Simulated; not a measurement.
## Sc: energy above lowest point and pressure as volume per atom varies

Equation of state of a cubic crystal from periodic Kohn-Sham density functional theory without spin; pressure corrected for the finite basis. The results are calculated, by a development build.

Cell of the first row (space group Im-3m, No. 229):
```
Sc
1.0
     -1.8143     1.8143     1.8143
      1.8143    -1.8143     1.8143
      1.8143     1.8143    -1.8143
Sc
1
Direct
  0.00000 0.00000 0.00000
```

Settings of every row: formula Sc; structure type bcc; functional PBE; spin treatment none; k mesh 21x21x21; occupation method fermi-dirac; occupation width 0.061225619 eV; wave cutoff 700 eV; datasets soft-1 PAW; density cutoff ratio 4.

Limits: a cubic model structure, not a phase known at ambient conditions; no spin polarisation, a magnetic state may lie lower; the SCF threshold is loose for a stress in some rows.

| row | volume per atom (Å³) | energy above lowest point (meV/atom) | pressure (GPa) |
| --- | --- | --- | --- |
| 1 | 23.889 | 6.97 | 2.311 |
| 2 | 24.387 | ? | ? |
| 3 | 24.884 | 0 | -0.001 |
| 4 | 25.382 | 1.6 | -1.018 |
| 5 | 25.88 | 6.24 | -1.951 |
| 6 | 26.377 | 13.65 | -2.808 |

Question: what energy above lowest point and pressure should row 2 give?

Worked fit of energy above lowest point. Take u = (V_r/V)^(2/3) − 1 with V_r = 25.382 Å³ an atom, which is twice the finite (Eulerian) strain; such expansions in the strain, on which the Birch-Murnaghan equation of state is built, carry the rest volume and the bulk modulus. The shown rows have u = 0.04124, 0.0133, 0, -0.01287, -0.02531. Least squares give energy above lowest point = 1.615 − 244.73 × u + 9087.8 × u² meV/atom; a straight line predicts inner rows, each left out in turn, worse (root mean square 4.9 against 0.047 meV/atom). The rows lie off it by -0.01, 0.03, -0.01, -0.03, 0.02. Its lowest point lies at u = 0.0135, or V = 24.88 Å³ an atom, and the curvature there gives the bulk modulus at fixed shape and fractions, B = (4/9)(1 + u)² E″(u)/V = 53.4 GPa. The withheld row has u = 0.02702, so the fit gives 1.615 − 244.73 × (0.02702) + 9087.8 × (0.02702)² = 1.64 meV/atom.

The calculation gave 1.69 meV/atom. The fit lies 0.05 meV/atom (3 % of the value, 0.37 % of the column's range) below it; its largest miss of a shown row is 0.03 meV/atom.

Worked fit of pressure. Take u = (V_r/V)^(2/3) − 1 with V_r = 25.382 Å³ an atom, which is twice the finite (Eulerian) strain; such expansions in the strain, on which the Birch-Murnaghan equation of state is built, carry the rest volume and the bulk modulus. The shown rows have u = 0.04124, 0.0133, 0, -0.01287, -0.02531. Least squares give pressure = −1.018 + 74.511 × u + 150.52 × u² GPa; a straight line predicts inner rows, each left out in turn, worse (root mean square 0.081 against 0.0011 GPa). The rows lie off it by 0.000, -0.001, 0.000, 0.001, -0.001. The pressure vanishes at u = 0.0133, or V = 24.88 Å³ an atom, and there the bulk modulus at fixed shape and fractions is B = −V dP/dV = (2/3)(1 + u) dP/du = 53 GPa. The withheld row has u = 0.02702, so the fit gives −1.018 + 74.511 × (0.02702) + 150.52 × (0.02702)² = 1.105 GPa.

The calculation gave 1.106 GPa. The fit lies 0.001 GPa (0.02 % of the column's range) below it, one unit of the last digit.
